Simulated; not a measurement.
Method: DFT PBE, scalar-relativistic, plane waves, PAW. All cells share a 420 eV cutoff and Γ-centred k meshes spaced at most about 0.3 Å⁻¹ (about 0.25 or finer for metals, 2π included). No spin polarisation in the final relaxations.

All energies are static (0 K, no zero-point motion). All come from trial cells, and lower structures may exist.

**Question.** Order these relaxed structures of GeSb2O by energy, lowest first, with the energy over the lowest of them.
A.

```
Ge Sb O
1.0
     3.15830   -3.83747    0.00000
     3.15830    3.83747    0.00000
     0.00000    0.00000    4.41892
Ge Sb O
1 2 1
Cartesian
  3.1583 0.0000 0.0000
  3.1583 1.8302 2.2095
  3.1583 -1.8302 2.2095
  0.0000 0.0000 2.2095
```

B.

```
Ge Sb O
1.0
     3.20935    0.00000    0.00000
    -1.60468    2.77938    0.00000
     0.00000    0.00000    9.98250
Ge Sb O
1 2 1
Direct
  0.00000 0.00000 0.50000
  0.00000 0.00000 0.80084
  0.00000 0.00000 0.19916
  0.00000 0.00000 0.00000
```

C.

```
Ge Sb O
1.0
     3.78595    0.00000    0.00000
     0.00000    3.38292    3.47482
     0.00000   -3.38292    3.47482
Ge Sb O
1 2 1
Direct
  0.00000 0.94045 0.94045
  0.50000 0.97611 0.46820
  0.50000 0.46820 0.97611
  0.50000 0.40025 0.40025
```

D.

```
Ge Sb O
1.0
     5.16492    0.00000    0.00000
    -2.58246    4.47295    0.00000
     0.00000    0.00000    3.99827
Ge Sb O
1 2 1
Direct
  0.00000 0.00000 0.50000
  0.33333 0.66667 0.00000
  0.66667 0.33333 0.00000
  0.00000 0.00000 0.00000
```

**Answer.** C (0 meV/atom), B (125 meV/atom), A (208 meV/atom), D (338 meV/atom). Forms: C Amm2; B P6/mmm; A Cmmm; D P6/mmm. Counting Ge or Sb atoms around O (for each partner element, those within 1.25 times its shortest distance or 1.15 times the sum of covalent radii, where it is the nearest in units of that sum or under 1.3): C has O 2; B has O 2; A has O 2; D has O 2. D holds Sb–Sb nets (shortest 2.98 Å) (bonds between like non-metal atoms; other contacts aren't counted).

No dispersion correction is applied, so the spacing and binding between layers, chains or molecules are poorly described (P6/mmm at 23.1 Å³/atom), and this can change margins and order among such cells. These runs have no spin–orbit coupling, which can matter for Sb. Cells relaxed within their symmetry can be saddle points. Some structure types and database cells were kept out of the candidates from the start, so a known form may be missing.

Cost: 4 of the runs behind this (PBE cell relaxation; inputs of 4 atoms) took 1.9 to 8.5 min of wall time each, on one thread of Intel Xeon at 2.7 GHz. Launch command: `dft run input.yaml --threads 1 --pin off --max-ram 2560MiB --backend cpu --events-out ev --progress --plain --runs-dir out`. The hosts were shared with other jobs. The program was a development build.
